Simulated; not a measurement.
Method: DFT PBE, scalar-relativistic, plane waves, PAW. Settings: cutoff 420 eV, Γ-centred meshes spaced at most about 0.3 Å⁻¹, and about 0.25 Å⁻¹ or finer for metals (2π included), Gaussian smearing. No spin polarisation.

Each guess is relaxed in cell and atoms at zero pressure, on a coarse mesh first where it starts far from rest and then on a converged one. The steps can't lower the symmetry of the start, but it can rise. Energies are static (0 K, no zero-point motion).

Two unrelaxed guesses for MgBe₃S:

A.

```xyz
5
Lattice="4.0078 0.0000 0.0000 0.0000 4.0078 0.0000 0.0000 0.0000 4.0078" Properties=species:S:1:pos:R:3 pbc="T T T"
Mg    2.0039    2.0039    2.0039
Be    0.0000    2.0039    2.0039
Be    2.0039    0.0000    2.0039
Be    2.0039    2.0039    0.0000
S     0.0000    0.0000    0.0000
```

B.

```xyz
5
Lattice="3.6579 0.0000 0.0000 0.0000 3.6579 0.0000 0.0000 0.0000 3.8050" Properties=species:S:1:pos:R:3 pbc="T T T"
Mg    1.8289    1.8289    1.9025
Be    0.0000    0.0000    1.9025
Be    1.8289    0.0000    0.0000
Be    0.0000    1.8289    0.0000
S     0.0000    0.0000    0.0000
```

Task: Where do they end, and which end is lower?

Result: B ends lower, by 0.99 eV/atom. A: Pm-3m at 12.9 Å³/atom → Pm-3m (antiperovskite type) at 18.8 Å³/atom; B: P4/mmm at 10.2 Å³/atom → Pm-3m (antiperovskite type) at 14.6 Å³/atom. Counting Be or Mg atoms around S (for each partner element, those within 1.25 times its shortest distance or 1.15 times the sum of covalent radii, where it is the nearest in units of that sum or under 1.3; the shortest distance is added where it is long for a bond), the end of A has S 12 from 3.2 Å and the end of B has S 6. End of A. Conventional cell: a = 4.547 Å. Mg is surrounded by 6 Be at 2.27 Å; around Be lie 2 Mg at 2.27 Å, 4 S at 3.22 Å and 8 Be at 3.22 Å; S has 12 Be at 3.22 Å (long contacts). End of B. Conventional cell: a = 4.178 Å. Around Mg lie 12 Be at 2.95 Å; around Be lie 2 S at 2.09 Å, 4 Mg at 2.95 Å and 8 Be at 2.95 Å; S has 6 Be at 2.09 Å.

Ends held by symmetry can be saddle points. Neither end is the lowest form computed: that has space group P31m (No. 157) and lies 0.62 eV/atom below the better end. Even the lowest of the cells shown lies +0.66 eV/atom against the elements. Some structure types and database cells were kept out of the candidates from the start, so a known form may be missing.
